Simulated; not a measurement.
A calculation with the unnamed code. Plane-wave DFT: an element X is put into a periodic supercell of the crystal below and the atoms relax. X is one of the candidates, and is told by the neutral defect's formation energy over the elements (uncorrected), its moments where the run had spin, and its relaxed neighbours, eight at most.

```
cell
1.0
     0.0000    3.2486    3.2486
     3.2486    0.0000    3.2486
     3.2486    3.2486    0.0000
La Te
1 1
Direct
  0.5000 0.5000 0.5000
  0.0000 0.0000 0.0000
```

- host atoms in supercell: 32
- functional: r2SCAN
- wave cutoff: 500 eV
- k mesh: 2, 2, 2
- k shift: 0.5, 0.5, 0.5 mesh steps
- gaussian smearing: 0.05 eV
- start displacement: 0 angstrom
- electrons started on: no chosen atoms
- candidate elements: N, O, Cl, Fe, Br, Zr
- found formation energy: 0.566 eV
- found largest move from host sites: 0 angstrom

```
supercell vector  supercell times a (host cell vectors)  supercell times b (host cell vectors)  supercell times c (host cell vectors)
               A                                      1                                     -3                                      1
               B                                      1                                      1                                      1
               C                                     -3                                      1                                      1
```

```csv
change element,change kind,change place a (host cell vectors),change place b (host cell vectors),change place c (host cell vectors)
X,on Te,1,0,1
```

```
found neighbour element  found neighbour distance (angstrom)
                     La                                3.249
                     La                                3.249
                     La                                3.249
                     La                                3.249
                     La                                3.249
                     La                                3.249
```

Q: Which element is X?

A: Br.

Caveats: the atoms kept the symmetry of the start, so a distorted state could lie lower; the supercell is small.

Wall time of the runs: r2SCAN cell relaxation (2 atoms), 4.3 s; r2SCAN single point (32 atoms), 22 s; r2SCAN relaxation (32 atoms), 47 s. They ran on 8 threads of Arm Neoverse V1. Launch command: `dft run input.yaml --threads 8 --pin off --max-ram 14336MiB --backend cpu --events-out ev --progress --plain --runs-dir out`. This isn't a like-for-like benchmark. The machines were shared, and the program was a development build.
